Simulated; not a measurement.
All numbers below come from an electronic-structure code, DFT PBE, scalar-relativistic, plane waves, PAW. Several structures of Ca5SnN from a search were relaxed, and the powder pattern of one of them was computed from 10° to 70° in 2θ (λ = 1.5406 Å).

Cu Kα1 powder pattern (kinematic, no thermal factors).
2θ (°) (relative intensity): 12.40 (53), 14.76 (52), 16.32 (10), 19.56 (27), 20.89 (8), 21.93 (33), 24.95 (9), 25.36 (26), 27.83 (17), 28.41 (88), 28.74 (15), 29.76 (33), 30.49 (100), 30.65 (23), 32.69 (4), 32.98 (8), 35.08 (27), 35.64 (10), 35.95 (47), 36.38 (19), 37.58 (20), 37.82 (15), 37.85 (25), 38.17 (7), 38.90 (7), 39.06 (9), 39.72 (3), 40.49 (5), 41.04 (1), 41.07 (7), 42.51 (11), 43.28 (6), 43.91 (5), 44.26 (4), 44.72 (8), 45.08 (6), 45.31 (6), 45.52 (5), 46.66 (5), 46.66 (8), 47.34 (17), 47.43 (3), 47.76 (6), 48.87 (2), 49.37 (3), 49.58 (5), 50.39 (6), 50.68 (1), 50.93 (4), 51.20 (8), 51.46 (8), 51.52 (7), 52.08 (13), 53.17 (11), 54.54 (6), 55.20 (12), 55.68 (1), 55.81 (3), 55.85 (2), 57.12 (5), 57.49 (5), 58.03 (1), 58.49 (2), 58.52 (4), 58.66 (7), 58.96 (5), 59.03 (7), 59.08 (3), 59.09 (5), 59.16 (5), 59.46 (8), 59.78 (2), 59.99 (3), 60.09 (9), 61.27 (12), 61.36 (3), 62.14 (2), 62.68 (4), 62.95 (2), 62.99 (3), 63.45 (5), 64.07 (4), 64.14 (8), 64.18 (5), 64.37 (8), 65.38 (2), 65.69 (2), 65.70 (4), 65.88 (5), 66.59 (1), 67.36 (2), 67.70 (1), 68.11 (1), 68.20 (4), 68.88 (1)

Question: Which structure gives it?
A.

```cif
data_structure
_symmetry_space_group_name_H-M 'P3m1'
_symmetry_Int_Tables_number 156
_cell_length_a 3.6896
_cell_length_b 3.6896
_cell_length_c 17.9924
_cell_angle_alpha 90.000
_cell_angle_beta 90.000
_cell_angle_gamma 120.000
_cell_volume 212.11
loop_
_atom_site_label
_atom_site_type_symbol
_atom_site_symmetry_multiplicity
_atom_site_Wyckoff_symbol
_atom_site_fract_x
_atom_site_fract_y
_atom_site_fract_z
_atom_site_occupancy
Ca1 Ca 1 b 0.33333 0.66667 0.47778 1
Ca2 Ca 1 c 0.66667 0.33333 0.66397 1
Ca3 Ca 1 b 0.33333 0.66667 0.04472 1
Ca4 Ca 1 c 0.66667 0.33333 0.18247 1
Ca5 Ca 1 a 0.00000 0.00000 0.84437 1
Sn1 Sn 1 a 0.00000 0.00000 0.33744 1
N1 N 1 a 0.00000 0.00000 0.10927 1
```

B.

```cif
data_structure
_symmetry_space_group_name_H-M 'Cm'
_symmetry_Int_Tables_number 8
_cell_length_a 12.5327
_cell_length_b 4.9918
_cell_length_c 8.2326
_cell_angle_alpha 90.000
_cell_angle_beta 119.977
_cell_angle_gamma 90.000
_cell_volume 446.14
loop_
_atom_site_label
_atom_site_type_symbol
_atom_site_symmetry_multiplicity
_atom_site_Wyckoff_symbol
_atom_site_fract_x
_atom_site_fract_y
_atom_site_fract_z
_atom_site_occupancy
Ca1 Ca 2 a 0.10908 0.00000 0.27235 1
Ca2 Ca 2 a 0.38613 0.00000 0.85728 1
Ca3 Ca 2 a 0.79137 0.00000 0.55138 1
Ca4 Ca 2 a 0.74417 0.00000 0.05520 1
Ca5 Ca 2 a 0.96851 0.50000 0.51555 1
Sn1 Sn 2 a 0.08267 0.00000 0.83822 1
N1 N 2 a 0.79559 0.50000 0.53503 1
```

C.

```cif
data_structure
_symmetry_space_group_name_H-M 'P4/m'
_symmetry_Int_Tables_number 83
_cell_length_a 6.8747
_cell_length_b 6.8747
_cell_length_c 4.7030
_cell_angle_alpha 90.000
_cell_angle_beta 90.000
_cell_angle_gamma 90.000
_cell_volume 222.27
loop_
_atom_site_label
_atom_site_type_symbol
_atom_site_symmetry_multiplicity
_atom_site_Wyckoff_symbol
_atom_site_fract_x
_atom_site_fract_y
_atom_site_fract_z
_atom_site_occupancy
Ca1 Ca 4 j 0.69721 0.20332 0.00000 1
Ca2 Ca 1 b 0.00000 0.00000 0.50000 1
Sn1 Sn 1 d 0.50000 0.50000 0.50000 1
N1 N 1 a 0.00000 0.00000 0.00000 1
```

Answer: B. Its strongest line, at 2θ = 30.49°, has d = λ/(2 sin θ) = 2.930 Å and is the (3 1 0) reflection of the conventional Cm cell with a = 12.533 Å, b = 4.992 Å, c = 8.233 Å, β = 120.0°. The others have their strongest lines at 29.6° (P3m1); 32.2° (P4/m). In energy it is the lowest of those shown.

These are computed cells and needn't be stable.

Cost: 3 of the runs behind this (PBE cell relaxation; inputs of 7 atoms) took 3.5 to 7.2 min of wall time each, on one thread of Intel Xeon at 2.7 GHz. Launch command: `dft run input.yaml --threads 1 --pin off --max-ram 2560MiB --backend cpu --events-out ev --progress --plain --runs-dir out`. The hosts were shared, so the times are rough. The program was a development build.
